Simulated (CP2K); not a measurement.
# How the settings of CP2K move a run on ZnBr$_{2}$

Simulated with CP2K 2026.2. This is a test of settings. The cell was built from a prototype and was relaxed with r2SCAN in plane waves (unnamed code). Not every such cell is a known phase. All runs are without spin polarisation.

It is cubic, Fm-3m (No. 225); conventional cell a = 6.692 Å, 24.97 Å³ an atom. Zn is surrounded by 8 Br at 2.90 Å; Br is surrounded by 4 Zn at 2.90 Å.

The base run uses PBE in the SZV-MOLOPT-SR basis.

```
&GLOBAL
 PROJECT run
 RUN_TYPE ENERGY_FORCE
 PRINT_LEVEL LOW
&END GLOBAL
&FORCE_EVAL
 METHOD QS
 STRESS_TENSOR ANALYTICAL
 &DFT
  BASIS_SET_FILE_NAME BASIS_MOLOPT
  POTENTIAL_FILE_NAME GTH_POTENTIALS
  &QS
   EXTRAPOLATION USE_GUESS
  &END QS
  &MGRID
   CUTOFF 500
   REL_CUTOFF 50
  &END MGRID
  &XC
   &XC_FUNCTIONAL PBE
   &END XC_FUNCTIONAL
  &END XC
  &KPOINTS
   SCHEME MONKHORST-PACK 5 5 5
   SYMMETRY F
   FULL_GRID F
  &END KPOINTS
  &SCF
   ADDED_MOS 9
   EPS_SCF 1e-6
   MAX_SCF 80
   &DIAGONALIZATION
   &END DIAGONALIZATION
   &MIXING
    METHOD BROYDEN_MIXING
    ALPHA 0.3
   &END MIXING
   &SMEAR
    METHOD FERMI_DIRAC
    ELECTRONIC_TEMPERATURE [K] 232
   &END SMEAR
   &PRINT
    &ITERATION_INFO
    &END ITERATION_INFO
   &END PRINT
  &END SCF
  &PRINT
   &BAND_STRUCTURE
    FILE_NAME bands.bs
    ADDED_MOS 6
    &KPOINT_SET
     UNITS B_VECTOR
     SPECIAL_POINT 0.00000000 0.00000000 0.00000000
     NPOINTS 0
    &END KPOINT_SET
    &KPOINT_SET
     UNITS B_VECTOR
     SPECIAL_POINT 0.50000000 0.00000000 0.50000000
     NPOINTS 0
    &END KPOINT_SET
    &KPOINT_SET
     UNITS B_VECTOR
     SPECIAL_POINT 0.62500000 0.25000000 0.62500000
     NPOINTS 0
    &END KPOINT_SET
    &KPOINT_SET
     UNITS B_VECTOR
     SPECIAL_POINT 0.37500000 0.37500000 0.75000000
     NPOINTS 0
    &END KPOINT_SET
    &KPOINT_SET
     UNITS B_VECTOR
     SPECIAL_POINT 0.50000000 0.50000000 0.50000000
     NPOINTS 0
    &END KPOINT_SET
    &KPOINT_SET
     UNITS B_VECTOR
     SPECIAL_POINT 0.50000000 0.25000000 0.75000000
     NPOINTS 0
    &END KPOINT_SET
   &END BAND_STRUCTURE
  &END PRINT
 &END DFT
 &SUBSYS
  &CELL
   A 4.73192410 0.00000000 0.00000000
   B 2.36596205 4.09796648 0.00000000
   C 2.36596205 1.36598883 3.86359985
  &END CELL
  &COORD
   SCALED
   Zn -0.00000000 0.00000000 0.00000000
   Br 0.25000000 0.25000000 0.25000000
   Br 0.75000000 0.75000000 0.75000000
  &END COORD
  &KIND Zn
   BASIS_SET SZV-MOLOPT-SR-GTH
   POTENTIAL GTH-PBE
  &END KIND
  &KIND Br
   BASIS_SET SZV-MOLOPT-SR-GTH
   POTENTIAL GTH-PBE
  &END KIND
 &END SUBSYS
 &PRINT
  &STRESS_TENSOR
  &END STRESS_TENSOR
  &FORCES
  &END FORCES
 &END PRINT
&END FORCE_EVAL
```

Command: `cp2k.psmp -i run.inp`. It took 3.6 s on 2 threads of Arm Neoverse V2, on a shared host, peak memory 0.29 GiB.

It converged with no gap (an overlap of 0.53 eV at the points read) and a pressure of 5.51 GPa (positive in compression). Pressures on CP2K's grid carry noise of some tenths of a GPa.

Each further run moved one setting: EPS_SCF (SCF threshold); KPOINTS (Monkhorst-Pack mesh); XC_FUNCTIONAL (functional, with the PBE potentials kept); REL_CUTOFF (grid cutoff relative to the Gaussians, in Ry); CUTOFF (density grid cutoff in Ry). Changes are from the base run, which isn't itself converged in every setting; energies of another Hamiltonian, functional, basis or charge aren't compared, and those at a high electronic temperature are mostly its entropy term. CP2K's gap is over the listed points.

```
                      setting  how it ended  gap change (eV)  energy change (meV/atom)  pressure change (GPa)  time (s)
               EPS_SCF = 1e-4     converged             0.00                       0.0                   0.00         3
              KPOINTS = 3x3x3     converged             0.04                      10.3                   0.31       3.1
         XC_FUNCTIONAL = PADE     converged            -0.30                         –                  -3.52       3.1
              REL_CUTOFF = 30     converged             0.00                      -0.1                   0.00       3.1
         XC_FUNCTIONAL = BLYP     converged            -0.02                         –                   2.81       3.4
CUTOFF = 30 (poor on purpose)     converged             0.44                   -4089.2                -194.84       3.6
```

EPS_SCF = 1e-4 changes nothing that matters here. REL_CUTOFF = 30 changes nothing that matters here.

The runs are scalar-relativistic, without spin-orbit coupling.
